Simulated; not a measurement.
Charge transition levels of an added Si started as a split pair with a Si atom in diamond Si

Supercell of 65 atoms (a = 10.866 Å, b = 10.866 Å, c = 10.866 Å, α = 90.00°, β = 90.00°, γ = 90.00°), the single k point (¼, ¼, ¼) without its symmetry partners, the program with PAW and plane waves, without spin–orbit coupling. Each charge state was relaxed with PBEsol; where several starts ran, each row takes the lowest. The valence top and gap of the host come from its small cell on a dense mesh, with the band extrema sought between the mesh points, lined up by the mean potential. Energies hold the monopole and alignment terms (assumed dielectric constant 11.7) and put the Fermi level at the host's valence top.

PBEsol (host gap 0.46 eV):

```
charge  energy less that of q = +2 (eV)  moment (μB)  nearest atoms to the placed atom or the middle of the vacant sites (Å)
    +2                            0.000  0 (no spin)                                      Si 2.35, Si 2.42, Si 2.42, Si 2.42
   +1*                            0.248          1.0                                      Si 2.43, Si 2.44, Si 2.48, Si 2.57
     0                            0.754  0 (no spin)                                      Si 2.35, Si 2.45, Si 2.45, Si 2.45
    −1                            1.369          1.0                                      Si 2.33, Si 2.43, Si 2.43, Si 2.49
    −2                            2.249          0.0                                      Si 2.31, Si 2.41, Si 2.42, Si 2.53
```

(1) Where do the PBEsol transition levels lie? A level (q/q′) is [E(q′) − E(q)]/(q − q′).

* the charge sits partly or wholly in a band of the host, so this cell can't place a level with this state, and a match or miss with it says little.

A level within a few tenths of an eV of an edge may be shallow, or near the edge only because that functional's gap is too small. A cell of this size at one k point can't place a shallow carrier.

Each state relaxed from few starts and may have missed a lower structure; the structure can change with the charge, also beyond the atoms listed.

The alignment term reaches 0.41 eV here, and the levels are uncertain by a good part of that.

By PBEsol the host's top filled band at this k point lies 0.29 eV below the valence top and its lowest empty band 0.32 eV above the conduction edge. A charge in those bands shifts the levels by as much, and the point-charge term doesn't apply to it.

A level outside the gap means that one of its two charge states isn't stable for a Fermi level in the gap, in this cell.

Answers

(1) Among the charges computed, from the valence top: (+2/+1) at 0.25 eV (with a starred state); (+1/0) at 0.51 eV (with a starred state), above the gap; (0/−1) at 0.62 eV, above the gap; (−1/−2) at 0.88 eV, above the gap.

The energies suggest donor behaviour for the added Si, but don't establish a donor level. Leaving out the singly positive state, the +2 and neutral energies cross inside the PBEsol gap, though too near the conduction edge for a firm assignment. Whether the singly positive state is stable between them, or the defect has negative-U character, therefore remains open.

Chemically, an extra atom in a saturated tetrahedral network brings valence electrons that can't all enter normal two-electron bonds. Some probably occupy weakly bonding or non-bonding states, from which they are readily lost. The absence of acceptor levels from the computed gap doesn't rule them out in real silicon, because semilocal functionals make that gap much too small.

The doubly positive interstitial is usually found at the tetrahedral site, whose ideal form has four equal nearest distances. The one distance of 2.35 Å and three of 2.42 Å here are close to that form and compatible with a slightly distorted tetrahedral site, though four distances alone don't prove it.

Wall times, where recorded: PBEsol single point (3 runs, 2 to 64 atoms), 2.1 to 18 s each on 7 to 8 threads, plus one NVIDIA GB300 GPU for one of the runs; PBEsol relaxation (2 runs, 65 atoms), 12 to 66 s each on 7 to 8 threads, plus one NVIDIA GB300 GPU for one of the runs. They ran on 7 to 8 threads of Arm Neoverse V2 (where recorded), plus one NVIDIA GB300 GPU for 2 of the runs. Launch command of the longest: `dft run in.yaml --threads 7 --pin off --max-ram 13300MiB --runs-dir r --events-out ev --progress --plain`. The times give a sense of scale, and aren't a controlled comparison. Some machines were shared with other jobs. The program was a development build.
